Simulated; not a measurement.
An input:

```yaml
crystal:
  lattice:
    - [0.0, 2.9054374955, 2.9054374955]
    - [2.9054374955, 0.0, 2.9054374955]
    - [2.9054374955, 2.9054374955, 0.0]
  atoms:
    - { symbol: Pd, position: [0.125, 0.125, 0.125] }
    - { symbol: Pd, position: [0.875, 0.875, 0.875] }
hamiltonian:
  xc: pbe
  pseudopotentials:
    kind: paw
    paw:
      Pd: "pseudopotentials/Pd.paw"
basis:
  ecutwfc: 420
  fft_grid_basis: typed
kpoints:
  mp_grid: { grid: [11, 11, 11], shift: [0, 0, 0] }
magnetization:
  spin_polarized: false
scf:
  occupations: { method: fermi_dirac, width: 0.1 }
  lower_state_search: "off"
output:
  stress: true
```

and its output:

```
Engine: dft, x86_64-unknown-linux-gnu
Pseudopotentials: kind: paw
Pseudopotential: Pd, paw, valence charge 18, recommended cutoff 420 eV (normal) 
Functional definition: PBE
  parameter kappa = 0.804
  parameter beta = 0.06672455060314922
  exchange = pbe_x(kappa = kappa, mu = beta*pi^2/3)
  correlation = pbe_c(beta = beta)
Crystal: 2 atoms, lattice volume = 49.053 Å³
Basis set: ecut = 420 eV, 941 PW (Γ)
Bands: 22, of which v1, the nominal top of the filled ones, is band 18 counted from 1 (17 counted from 0)
Symmetry: 48 space group operations
Space group: Fd-3m (ITA 227), of the structure as read, at distance tolerance 3.7e-5 Å
k-points: 56 of 1331
Non-local potential: Pd, projectors of the file, l = 0: 2, l = 1: 2, l = 2: 2, l = 3: 1
PAW form: soft (Blöchl's): semilocal exchange-correlation on the pseudo side does not see the compensation charge
PAW one-centre angular grid: Pd, 590 points (default); XC on 64 Gauss nodes
Initial density: superposition of atomic densities (neutral atoms: chi_scale 0, normalization atom), corrected by the library's trained network
Initial wavefunctions: pseudopotential atomic-orbital guess
Functional: x = pbe(κ = 0.804, μ = 0.2195149727645171), c = pbe(β = 0.06672455060314922)
SCF iter   1: F=—  HF=-13943.511681 eV  |F-HF|=—  |Δ(HF+E_count)|=         —  Δρ=5.51e-3  dr2=2.17e-3  ethr=1.77e-3  ⟨swp⟩=5.3  Hψ=5337  notcnv=0
SCF iter   2: F=—  HF=-13943.512781 eV  |F-HF|=—  |Δ(HF+E_count)|=   1.10e-3  Δρ=5.97e-4  dr2=1.07e-4  ethr=6.03e-6  ⟨swp⟩=2.7  Hψ=2558  notcnv=0
SCF iter   3: F=—  HF=-13943.512780 eV  |F-HF|=—  |Δ(HF+E_count)|=   8.11e-7  Δρ=2.67e-4  dr2=2.53e-5  ethr=2.98e-7  ⟨swp⟩=2.2  Hψ=1937  notcnv=0
SCF iter   4: F=—  HF=-13943.512774 eV  |F-HF|=—  |Δ(HF+E_count)|=   6.76e-6  Δρ=7.87e-5  dr2=3.68e-6  ethr=7.03e-8  ⟨swp⟩=2.2  Hψ=2188  notcnv=0
SCF iter   5: F=—  HF=-13943.512774 eV  |F-HF|=—  |Δ(HF+E_count)|=   8.56e-8  Δρ=3.33e-5  dr2=6.53e-7  ethr=1.02e-8  ⟨swp⟩=1.9  Hψ=1716  notcnv=0
SCF iter   6: F=-13943.512773 eV  HF=-13943.512773 eV  |F-HF|=1.75e-8  |Δ(HF+E_count)|=   4.26e-8  Δρ=6.60e-6  dr2=2.49e-8  ethr=2.78e-10  ⟨swp⟩=2.8  Hψ=4407  notcnv=0
SCF 1 converged in 6 iterations: F = -13943.512773 eV  dr2 = 2.49e-8
SCF converged after 6 iterations
Free energy (F): -13943.512773 eV
Harris-Foulkes:  -13943.512773 eV  (|F-HF|=1.75e-8)
Internal energy: -13943.335143 eV  (E = F + TS)
E sigma→0 (E₀):  -13943.423958 eV
Entropy (-TS):   -0.177631 eV (-88.815 meV/atom)
Fermi energy:    9.951669 eV
--- Per-component energies (eV) ---
  E_band       = -616.759312
  E_kinetic    = 1027.297911
  E_local      = -5491.287293  (includes V_loc(G=0)·N_el)
  E_nonlocal   = 436.287454
  E_hartree    = 2245.803105
  E_xc         = -334.253075
  E_vxc        = -418.812872  (∫ρ·V_xc dr)
  E_paw        = -7502.185023  (= ΣΔE_a)
  E_vpaw       = -661.836354  (= ΣTr[D̂ρ^β])
  E_aug_tail   = 0.000378  (compensation charges beyond the density's cutoff)
  E_ewald      = -4324.998600
  E_smearing   = -0.177631  (= −TS)
  E_closure    = 0.000000  (closes the sum)
  Σ components = -13943.512773   (vs F -13943.512773, Δ=0.00e0)
--- Stress (GPa, compression-positive) ---
        0.057426      -0.000000       0.000000
       -0.000000       0.057426       0.000000
        0.000000      -0.000000       0.057426
  P = ⅓ Tr σ = 0.0574 GPa (0.574 kbar)
```

Launched by

```sh
dft run input.yaml --threads 1 --pin off --max-ram 3584MiB --backend cpu --events-out ev --progress --plain --runs-dir out
```

On 1 thread of Intel(R) Xeon(R) Platinum 8259CL CPU @ 2.50GHz (Skylake/Cascade Lake) (shared host) this took about 3.6 s of wall time and 3.6 s of CPU time.
